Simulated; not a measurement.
The calculation used DFT PBE, scalar-relativistic, plane waves, PAW, and for the lanthanide a 4f-in-core norm-conserving potential. All cells share a 630 eV cutoff and Γ-centred k meshes spaced at most about 0.3 Å⁻¹ (about 0.25 or finer for metals, 2π included). No spin polarisation.

Temperature and zero-point effects are left out.

Two relaxed structures of LiDy4Ru:

A.

```
Li Dy Ru
1.0
     7.85618   -2.59819    0.00000
     7.85618    2.59819    0.00000
    -2.06899    0.00000    7.76168
Li Dy Ru
2 8 2
Direct
  0.83365 0.83365 0.28379
  0.16635 0.16635 0.71621
  0.03963 0.03963 0.34090
  0.56923 0.56923 0.86774
  0.19070 0.19070 0.11226
  0.67166 0.67166 0.45476
  0.32834 0.32834 0.54524
  0.80930 0.80930 0.88774
  0.43077 0.43077 0.13226
  0.96037 0.96037 0.65910
  0.50000 0.50000 0.50000
  0.00000 0.00000 0.00000
```

B.

```
Li Dy Ru
1.0
    -3.48856    3.48856    3.29764
     3.48856   -3.48856    3.29764
     3.48856    3.48856   -3.29764
Li Dy Ru
1 4 1
Direct
  0.50000 0.50000 0.00000
  0.50000 0.50000 0.50000
  0.00000 0.00000 0.50000
  0.50000 0.00000 0.00000
  0.00000 0.50000 0.00000
  0.00000 0.00000 0.00000
```

Task: Which is lower in energy, and by how much?

Result: A is lower, by 203 meV/atom. A has space group C2/m (No. 12), 26.4 Å³/atom and no gap on its mesh; B has space group I4/mmm (No. 139), 26.8 Å³/atom and no gap. Counting all near atoms (those within 1.25 times the shortest distance at each site; a plus sign parts nearer from farther groups; a slash parts the counts of unlike sites), A has Li 12, Dy 1+5/1+7/8/10, Ru 8 and B has Li 8+2, Dy 4+6, Ru 8+2. In A, Li has 10 Dy at 3.10–3.48 Å and 3 Ru at 3.78–3.89 Å; Dy on its first site has 1 Ru at 2.65 Å, 2 Ru at 3.03 Å, 6 Dy at 3.12–3.35 Å and 2 Li at 3.15–3.16 Å; Ru on its first site has 8 Dy at 2.81–3.03 Å and 4 Li at 3.78 Å; 4 more sites not described. In B, Li is surrounded by 8 Dy at 2.97 Å and 2 Ru at 3.30 Å; Dy has 2 Li at 2.97 Å, 2 Ru at 2.97 Å and 6 Dy at 3.30–3.49 Å; Ru has 8 Dy at 2.97 Å and 2 Li at 3.30 Å. Origin: A, invented, then shaken at random and relaxed again; B, invented.

Cells relaxed within their symmetry can be saddle points.

The lanthanide is trivalent by construction, without f bands, f moments or other valences.
